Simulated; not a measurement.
Method: DFT PBE, scalar-relativistic, plane waves, PAW. Settings: cutoff 420 eV, Γ-centred meshes spaced at most about 0.3 Å⁻¹, and about 0.25 Å⁻¹ or finer for metals (2π included), Gaussian smearing. Spin is collinear in cells that carry moments; the others ran without spin or lost their moments.

Temperature and zero-point effects are left out.

Question: Order these relaxed structures of ScF by energy, lowest first, with the energy over the lowest of them.
1.
(parallel moments up to 0.3 μB)
Space group R-3m:H (No. 166). a = 3.266 Å, b = 3.266 Å, c = 24.102 Å, α = 90.00°, β = 90.00°, γ = 120.00°
```tsv
atom	site	symmetry	x	y	z
Sc	6c	3m	0.3333	0.6667	0.2802
F	6c	3m	0.6667	0.3333	0.2330
```

2.
(no moments)
Space group P4/nmm:1 (No. 129). a = 3.171 Å, b = 3.171 Å, c = 5.589 Å, α = 90.00°, β = 90.00°, γ = 90.00°
```
atom  site  symmetry       x       y       z
  Sc    2c       4mm  0.0000  0.5000  0.2088
   F    2c       4mm  0.0000  0.5000  0.6277
```

3.
(no moments)
Space group P4/nmm:1 (No. 129). a = 3.495 Å, b = 3.495 Å, c = 5.196 Å, α = 90.00°, β = 90.00°, γ = 90.00°
```csv
atom,site,symmetry,x,y,z
Sc,2c,4mm,0.5000,0.0000,0.7295
F,2a,-4m2,0.5000,0.5000,0.0000
```

Answer: 1 (0 meV/atom), 3 (25 meV/atom), 2 (123 meV/atom). Forms: cell 1 R-3m; cell 3 litharge type, P4/nmm; cell 2 P4/nmm. Counting F atoms around Sc (those within 1.25 times the shortest such distance or 1.15 times the sum of covalent radii, 1.27 where that leaves under three): cell 1 has Sc 3; cell 3 has Sc 4; cell 2 has Sc 5. All come from invented guesses.

The k mesh leaves some 4 meV/atom of noise in the energy of each metallic cell. No dispersion correction is applied, so the spacing and binding between layers, chains or molecules are poorly described (R-3m), and this can change margins and order among such cells. The magnetic state reached may not be the lowest. Cells relaxed within their symmetry can be saddle points. Some types were kept out of the candidates beforehand, so the set may lack a known form.
